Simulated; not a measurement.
# Energy ranking of Be3AgS4 structures

Computed with DFT PBE, scalar-relativistic, plane waves, PAW. Settings: cutoff 420 eV, Γ-centred meshes spaced at most about 0.3 Å⁻¹, and about 0.25 Å⁻¹ or finer for metals (2π included), Gaussian smearing. No spin polarisation.

The zero of energy is the elements' standard structures at the same level; no fitted shifts are applied.

Temperature and zero-point effects are left out. The comparison covers the computed candidates alone. In Pm-3m, I-43m, Im-3m an odd number of electrons in the primitive cell allows no gap without spin; a larger cell or a magnetic state could open one. A magnetic state wasn't ruled out in cells without spin, among them Pm-3m, I-43m, Im-3m. The reference form of S is held partly by dispersion forces, which this level lacks.

Invented guesses were relaxed alike, and ends that match in structure were merged. ΔE counts from the first row. Coordination counts S atoms around Ag and Be (those within 1.25 times the shortest such distance or 1.15 times the sum of covalent radii, 1.27 where that leaves under three; a plus sign parts nearer from farther groups; the shortest distance is added where it exceeds 1.18 times the sum of covalent radii). The ends were matched against large subsets of the Crystallography Open Database and the Materials Project, so a missing match doesn't prove that a structure is unreported.

```
#          reached from  type and space group  atoms  Å³/atom                         coordination  ΔE (meV/atom)  gap on mesh (eV)  in databases
1           random cell       Pm-3m (No. 221)      8     14.3  Be 4 from 2.4 Å, Ag 12+8 from 3.4 Å              0              0.00      no match
2  Cs3VSe4 type (I-43m)       I-43m (No. 217)      8     14.7              Be 8 from 2.6 Å, Ag 4+4            193              0.00      no match
3           random cell       Im-3m (No. 229)      8     14.4                Be 8 from 2.7 Å, Ag 8            262              0.00      no match
```

The lowest: Space group Pm-3m (No. 221), cubic, a = 4.855 Å. Be has 2 Ag at 2.43 Å and 4 S at 2.43 Å; Ag has 6 Be at 2.43 Å; S on a site of symmetry 4/mmm is surrounded by 2 S at 2.43 Å and 4 Be at 2.43 Å; around S on a site of symmetry m-3m lie 6 S at 2.43 Å. Its energy over the elements is +0.26 eV/atom. A positive value: parting into the elements would lower its energy. An observed structure of this formula, if there is one, may be missing.

```
CELL_PARAMETERS angstrom
4.85491 0.00000 0.00000
0.00000 4.85491 0.00000
0.00000 0.00000 4.85491
ATOMIC_POSITIONS crystal
Be 0.00000 0.50000 0.50000
Be 0.50000 0.00000 0.50000
Be 0.50000 0.50000 0.00000
Ag 0.50000 0.50000 0.50000
S 0.50000 0.00000 0.00000
S 0.00000 0.50000 0.00000
S 0.00000 0.00000 0.50000
S 0.00000 0.00000 0.00000
```

The second: Space group I-43m (No. 217), cubic, a = 6.179 Å. Be is surrounded by 4 S at 2.59 Å, 4 S at 2.79 Å, 2 Ag at 3.09 Å and 4 Be at 3.09 Å; Ag is surrounded by 4 S at 2.38 Å, 4 S at 2.97 Å and 6 Be at 3.09 Å; S is surrounded by 1 Ag at 2.38 Å, 3 Be at 2.59 Å, 3 Be at 2.79 Å, 1 Ag at 2.97 Å and 6 S at 3.13 Å. Counting S atoms around Ag and Be, the first has Be 4 from 2.4 Å, Ag 12+8 from 3.4 Å and the second has Be 8 from 2.6 Å, Ag 4+4. Cells relaxed within their symmetry can be saddle points. Some candidate types were left out of the draw beforehand, so a known form may be missing.
